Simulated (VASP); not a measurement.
## TiB2: interstitial H from one void to a neighbouring one

Wanted: the minimum-energy path in TiB2 for this move: interstitial H from one void to a neighbouring one. The start is a cell from a database of measured crystal structures.

Method: PBE; plane waves and PAW (Ti, B), in the first sound run; inputs show where later runs differ, in VASP 6.6.1.

## (1) The host crystal

Symmetry: P6/mmm, No. 191, hexagonal system. Conventional cell: a = 3.029 Å, b = 3.029 Å, c = 3.228 Å, α = 90.00°, β = 90.00°, γ = 120.00°. Nearest to Ti lie 12 B at 2.38 Å. Nearest to B lie 3 B at 1.75 Å and 6 Ti at 2.38 Å. Farther neighbours are not listed.

Structure file:

```xyz
3
Lattice="3.0292 0.0000 0.0000 -1.5146 2.6234 0.0000 0.0000 0.0000 3.2284" Properties=species:S:1:pos:R:3 pbc="T T T"
Ti    0.0000    0.0000    0.0000
B     1.5146    0.8745    1.6142
B     0.0000    1.7489    1.6142
```

## (2) Relax the host

The later steps need the crystal at this functional's own lattice; a raised cutoff keeps the stress reliable while the cell changes.

INCAR reads:

```
SYSTEM = TiB2
PREC = Accurate
ENCUT = 420
EDIFF = 1E-06
NELM = 120
ISMEAR = 0
SIGMA = 0.1
LREAL = .FALSE.
ALGO = Normal
GGA = PE
NBANDS = 11
LASPH = .TRUE.
LORBIT = 11
LWAVE = .FALSE.
LCHARG = .FALSE.
KPAR = 3
IBRION = 2
NSW = 40
ISIF = 3
EDIFFG = -0.02
POTIM = 0.4
```

POSCAR reads:

```
TiB2
1.0
    3.0292000000      0.0000000000      0.0000000000
   -1.5146000000      2.6233641531      0.0000000000
    0.0000000000      0.0000000000      3.2284000000
Ti B
1 2
Direct
    0.0000000000      0.0000000000      0.0000000000
    0.6666666667      0.3333333333      0.5000000000
    0.3333333333      0.6666666667      0.5000000000
```

KPOINTS reads:

```
Automatic mesh
0
Gamma
7 7 6
0 0 0
```

The projector-augmented-wave data sets are Ti and B (PBE family, release 64).

Launch:

```bash
$ mpirun -np 3 vasp_std
```

What it wrote:

```text
[banner, memory and clock lines left out]
running    3 mpi-ranks, on    1 nodes
 distrk:  each k-point on    1 cores,    3 groups
 distr:  one band on    1 cores,    1 groups

 POSCAR found type information on POSCAR TiB
 POSCAR found :  2 types and       3 ions
 LDA part: xc-table for (Slater+PW92), standard interpolation
 POSCAR, INCAR and KPOINTS ok, starting setup
 FFT: planning ... GRIDC
 FFT: planning ... GRID_SOFT
 FFT: planning ... GRID
 WAVECAR not read
 entering main loop
       N       E                     dE             d eps       ncg     rms          rms(c)
DAV:   1     0.155449748348E+02    0.15545E+02   -0.40285E+03   736   0.704E+02
DAV:   2    -0.273887219040E+02   -0.42934E+02   -0.40361E+02   730   0.142E+02
DAV:   3    -0.293749188493E+02   -0.19862E+01   -0.19647E+01   936   0.331E+01
DAV:   4    -0.293924281573E+02   -0.17509E-01   -0.17453E-01   898   0.283E+00
DAV:   5    -0.293926019269E+02   -0.17377E-03   -0.17372E-03   877   0.220E-01    0.225E+01
DAV:   6    -0.243226322340E+02    0.50700E+01   -0.16877E+01   881   0.355E+01    0.471E+00
DAV:   7    -0.243345657825E+02   -0.11934E-01   -0.10596E+00   812   0.793E+00    0.444E+00
DAV:   8    -0.243065468343E+02    0.28019E-01   -0.85059E-02   855   0.288E+00    0.937E-01
DAV:   9    -0.242998750154E+02    0.66718E-02   -0.34911E-02   815   0.194E+00    0.110E-01
DAV:  10    -0.242997513566E+02    0.12366E-03   -0.17308E-03   797   0.425E-01    0.412E-02
DAV:  11    -0.242997479488E+02    0.34078E-05   -0.41197E-05   806   0.545E-02    0.235E-02
DAV:  12    -0.242997386107E+02    0.93381E-05   -0.56592E-05   862   0.736E-02    0.447E-03
DAV:  13    -0.242997374658E+02    0.11449E-05   -0.30451E-06   740   0.167E-02    0.195E-03
DAV:  14    -0.242997372689E+02    0.19688E-06   -0.88942E-08   379   0.327E-03
   1 F= -.24299737E+02 E0= -.24299161E+02  d E =-.242997E+02
 curvature:   0.00 expect dE= 0.000E+00 dE for cont linesearch  0.000E+00
 trial: gam= 0.00000 g(F)=  0.113E-50 g(S)=  0.110E-02 ort = 0.000E+00 (trialstep = 0.100E+01)
 search vector abs. value=  0.110E-02
 bond charge predicted
       N       E                     dE             d eps       ncg     rms          rms(c)
DAV:   1    -0.243003053337E+02   -0.56787E-03   -0.12726E-02   743   0.103E+00    0.155E-01
DAV:   2    -0.243001735285E+02    0.13181E-03   -0.91367E-04   920   0.308E-01    0.375E-02
DAV:   3    -0.243001523250E+02    0.21204E-04   -0.54279E-05   800   0.814E-02    0.373E-02
DAV:   4    -0.243001421427E+02    0.10182E-04   -0.89202E-06   791   0.206E-02    0.266E-03
DAV:   5    -0.243001424744E+02   -0.33169E-06   -0.30665E-07   370   0.549E-03
   2 F= -.24300142E+02 E0= -.24299617E+02  d E =-.405206E-03
[...]
3 F= -.24300171E+02 E0= -.24299637E+02  d E =-.433451E-03
 curvature:  -0.40 expect dE=-0.487E-04 dE for cont linesearch -0.828E-08
 trial: gam= 0.10614 g(F)=  0.211E-51 g(S)=  0.122E-03 ort = 0.477E-05 (trialstep = 0.959E+00)
 search vector abs. value=  0.135E-03
 bond charge predicted
       N       E                     dE             d eps       ncg     rms          rms(c)
DAV:   1    -0.243002576546E+02   -0.86565E-04   -0.16414E-03   722   0.324E-01    0.660E-02
DAV:   2    -0.243002374171E+02    0.20238E-04   -0.11619E-04  1007   0.915E-02    0.530E-02
DAV:   3    -0.243002336037E+02    0.38133E-05   -0.10688E-05   784   0.382E-02    0.223E-02
DAV:   4    -0.243002330117E+02    0.59206E-06   -0.29927E-06   725   0.107E-02
   4 F= -.24300233E+02 E0= -.24299714E+02  d E =-.622917E-04
 trial-energy change:   -0.000062  1 .order   -0.000057   -0.000117    0.000003
 step:   0.9429(harm=  0.9388)  dis= 0.00000  next Energy=   -24.300233 (dE=-0.623E-04)
 reached required accuracy - stopping structural energy minimisation
```

Wall time 6.2 s (3 MPI ranks of Intel Xeon Platinum 8488C (Sapphire Rapids), shared host); peak memory 0.39 GiB; 17 s of CPU time.

The logs omit lines about the potential files and the build; timing stands in the text.

From OUTCAR (step 2):

```text
ion  position               nearest neighbor table
   1  0.000  0.000  0.000-   2 2.38   3 2.38   2 2.38   3 2.38   3 2.38   3 2.38   2 2.38   2 2.38
                             2 2.38   2 2.38   3 2.38   3 2.38
   2  0.667  0.333  0.500-   3 1.75   3 1.75   3 1.75   1 2.38   1 2.38   1 2.38   1 2.38   1 2.38
                             1 2.38
   3  0.333  0.667  0.500-   2 1.75   2 1.75   2 1.75   1 2.38   1 2.38   1 2.38   1 2.38   1 2.38
                             1 2.38

  LATTYP: Found a hexagonal cell.
 ALAT       =     3.0292000000
 C/A-ratio  =     1.0657599366

 Subroutine GETGRP returns: Found 24 space group operations
 (whereof 24 operations were pure point group operations)

The static configuration has the point symmetry D_6h.

 Found     32 irreducible k-points:

   k-points           NKPTS =     32   k-points in BZ     NKDIM =     32   number of bands    NBANDS=     11

   dimension x,y,z NGX =    20 NGY =   20 NGZ =   24
   dimension x,y,z NGXF=    40 NGYF=   40 NGZF=   48

   ENCUT  =  420.0 eV  30.87 Ry    5.56 a.u.   5.06  5.06  5.39*2*pi/ulx,y,z

   NELECT =      10.0000    total number of electrons

 k-points in reciprocal lattice and weights: Automatic mesh
   0.00000000  0.00000000  0.00000000       0.003
   0.14285714 -0.00000000  0.00000000       0.020
   0.28571429 -0.00000000  0.00000000       0.020
   0.42857143 -0.00000000  0.00000000       0.020
   0.14285714  0.14285714  0.00000000       0.020
   0.28571429  0.14285714  0.00000000       0.041
   0.42857143  0.14285714  0.00000000       0.020
   0.28571429  0.28571429  0.00000000       0.020
   0.00000000  0.00000000  0.16666667       0.007
[...]
0.42857143  0.14285714  0.50000000       0.020
   0.28571429  0.28571429  0.50000000       0.020

 average (electrostatic) potential at core
       1 -23.5125       2 -25.9650       3 -25.9650

 E-fermi :   6.2735

 k-point     1 :       0.0000    0.0000    0.0000
  band No.  band energies     occupation
      1      -7.1010      2.00000
      2       3.7601      2.00000
      3       3.7601      2.00000
      4       4.1447      2.00000
      5       4.2691      2.00000
      6       8.1818      0.00000
      7       8.1818      0.00000
      8       9.9966      0.00000
      9       9.9966      0.00000
     10      12.1020      0.00000
    ...

 k-point     2 :       0.1429   -0.0000    0.0000
  band No.  band energies     occupation
      1      -6.7217      2.00000
      2       2.7272      2.00000
      3       3.6927      2.00000
      4       3.8558      2.00000
      5       4.4392      2.00000
      6       8.0753      0.00000
      7       8.8013      0.00000
      8       8.9520      0.00000
      9       9.1738      0.00000
     10      13.0734      0.00000
    ...

 k-point     3 :       0.2857   -0.0000    0.0000
  band No.  band energies     occupation
      1      -5.6293      2.00000
      2       0.5410      2.00000
      3       3.4283      2.00000
      4       3.4454      2.00000
      5       4.4920      2.00000
      6       7.8454      0.00000
      7       8.4972      0.00000
      8       8.8009      0.00000
      9       9.7922      0.00000
     10      13.5746      0.00000
    ...

  Total        0.0033313      0.0033313      0.0019028      0.0000000      0.0000000      0.0000000
  in kB        0.2076914      0.2076914      0.1186343      0.0000000      0.0000000      0.0000000
  external PRESSURE =       0.1780057 kB  Pullay stress =       0.0000000 kB

  energy-cutoff  :      420.00
  volume of cell :       25.70
      direct lattice vectors                 reciprocal lattice vectors
     3.035185402  0.000000000  0.000000000     0.329469165  0.190219111 -0.000000000
    -1.517592701  2.628547664 -0.000000000    -0.000000000  0.380438222  0.000000000
     0.000000000 -0.000000000  3.221089918    -0.000000000  0.000000000  0.310453923

 POSITION                                       TOTAL-FORCE (eV/Angst)
 -----------------------------------------------------------------------------------
     -1.51759      2.62855     -0.00000        -0.000000     -0.000000      0.000000
      1.51759      0.87618      1.61054         0.000000     -0.000000      0.000000
     -0.00000      1.75237      1.61054        -0.000000      0.000000     -0.000000
 -----------------------------------------------------------------------------------
    total drift:                               -0.000000      0.000000     -0.000000

  FREE ENERGIE OF THE ION-ELECTRON SYSTEM (eV)
  ---------------------------------------------------
  free  energy   TOTEN  =       -24.3002330117 eV

  energy  without entropy=      -24.2991949646  energy(sigma->0) =      -24.29971399

 reached required accuracy - stopping structural energy minimisation

 total charge
# of ion       s       p       d       tot
------------------------------------------
    1        0.456   0.812   2.818   4.086
    2        0.687   1.317   0.000   2.004
    3        0.687   1.317   0.000   2.004
--------------------------------------------------
tot          1.830   3.445   2.818   8.094

[... 3 further parts left out ...]
```

CONTCAR:

```
TiB2
   1.00000000000000
     3.0351854023078175    0.0000000000000000    0.0000000000000000
    -1.5175927011539088    2.6285476635501803   -0.0000000000000000
     0.0000000000000000   -0.0000000000000000    3.2210899175732282
  Ti              B
     1     2
Direct
     0.0000000000000000    1.0000000000000000    0.0000000000000000
     0.6666666667000030    0.3333333332999970    0.5000000000000000
     0.3333333332999970    0.6666666667000030    0.5000000000000000
```

The k-mesh is coarse for a metal. The data set Ti keeps the semicore shell frozen, which is cheaper and a little less accurate. The run keeps the 24 symmetry operations of its start, so it cannot find a distortion of lower symmetry.

The steps of the relaxation:

| step | energy less that of the first step (eV) | largest force (eV/Å) | pressure (GPa) | volume (Å³) |
| --- | --- | --- | --- | --- |
| 1 | 0.0000 | 0.0000 | 0.61 | 25.66 |
| 2 | -0.0004 | 0.0000 | -0.51 | 25.75 |
| 3 | -0.0004 | 0.0000 | -0.28 | 25.73 |
| 4 | -0.0005 | 0.0000 | 0.02 | 25.70 |

| conventional cell, symmetrised | before | after | change |
| --- | --- | --- | --- |
| a (Å) | 3.029 | 3.035 | +0.2 % |
| b (Å) | 3.029 | 3.035 | +0.2 % |
| c (Å) | 3.228 | 3.221 | -0.2 % |
| volume (Å³/atom) | 8.55 | 8.57 | +0.2 % |

Final coordinates:

```xyz
3
Lattice="3.0352 0.0000 0.0000 -1.5176 2.6285 0.0000 0.0000 0.0000 3.2211" Properties=species:S:1:pos:R:3 pbc="T T T"
Ti    0.0000    0.0000    0.0000
B     1.5176    0.8762    1.6105
B     0.0000    1.7524    1.6105
```

Numbers from this step:

| Quantity | Value |
| --- | --- |
| electronic cycles | 26 |
| electrons | 10 |
| free energy (TOTEN) | -24.30 eV |
| energy at zero smearing | -24.30 eV |
| Fermi energy | 6.274 eV |
| metallic | yes |

The run ended after 4 ionic steps, 0.000 eV below its first step, once forces and stress met EDIFFG = -0.02.

[end of part 1 of 5]

[Lines on the potential files, build, host, timing and source positions are cut from VASP's logs without a mark.]

[Logs are printed without paths, hosts, clocks, repeated set-up lines and the standing remarks that a program may print on its own settings, such as how far it seeks lower states.]

[Hosts, paths, dates, database ids (printed as entryN), source tags and the programs' standing remarks are cut or masked in the printed files.]

[Runs that stopped without an error message from VASP are left out.]
